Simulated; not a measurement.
Two free-standing sheets computed with a PAW code: WTe2 (2H monolayer, relaxed with r2SCAN, a = 3.560 Å); Y2CF2 (MXene monolayer, relaxed with r2SCAN, a = 3.565 Å). Levels count from the vacuum; they are Kohn-Sham or hybrid levels of free sheets, without interface dipoles, strain from stacking or quasiparticle shifts. The cells were built from prototypes, so some may not be known phases; spin polarisation is off.

| level | WTe2 valence top (eV) | WTe2 conduction bottom (eV) | Y2CF2 valence top (eV) | Y2CF2 conduction bottom (eV) |
| --- | --- | --- | --- | --- |
| PBE | -4.72 | -3.70 | -4.15 | -3.01 |
| r2SCAN | -4.85 | -3.74 | -4.18 | -2.76 |
| HSE06 | -5.02 | -3.60 | -4.49 | -2.57 |
| PBE0 | -5.34 | -3.29 | -4.84 | -2.22 |

**Work out the band offsets of the pair with HSE06.** Valence offset: -4.49 − (-5.02) = 0.53 eV, with Y2CF2 on top. Conduction offset: |-3.60 − (-2.57)| = 1.03 eV, with WTe2 lower.

**Which type of alignment is that, and where do carriers collect?** Type II: holes collect in Y2CF2 and electrons in WTe2, across an interlayer gap of -3.60 − (-4.49) = 0.89 eV. All levels in the table give this type.

**What is the lattice mismatch?** (3.565 − 3.560)/3.560 = +0.1 %, small enough for a commensurate stack with little strain.

**Do the edges of WTe2 straddle the water redox levels at pH 0, −4.44 and −5.67 eV?** The conduction bottom, -3.60 eV, lies 0.84 eV above H⁺/H₂, and the valence top, -5.02 eV, 0.65 eV above O₂/H₂O: no.

No spin-orbit coupling is included; it can move band edges with weight on the heavy atoms by tenths of an eV.

The meshes of the hybrids are coarse, so their gaps aren't converged to the digits shown.

For some runs the program warns that the potential is rough where the density is thin, which bears on the empty states there.

Run times: 12 timed runs behind this (inputs of 3 to 5 atoms) needed 5.3 s to 2 min of wall time each (median 22 s), on 2 to 4 threads of AMD EPYC 7R13 (Zen 3) or Arm Neoverse V2, plus one NVIDIA H100 GPU for 4 of the runs. For example: PBE band structure (2 runs), 5.3 to 9.9 s each on 2 to 4 threads; HSE06 single point (2 runs), 26 s to 2 min each on 2 to 4 threads, plus one NVIDIA H100 GPU for one of the runs. Each time covers all that its run computed. The hosts were shared, and the program was a development build.
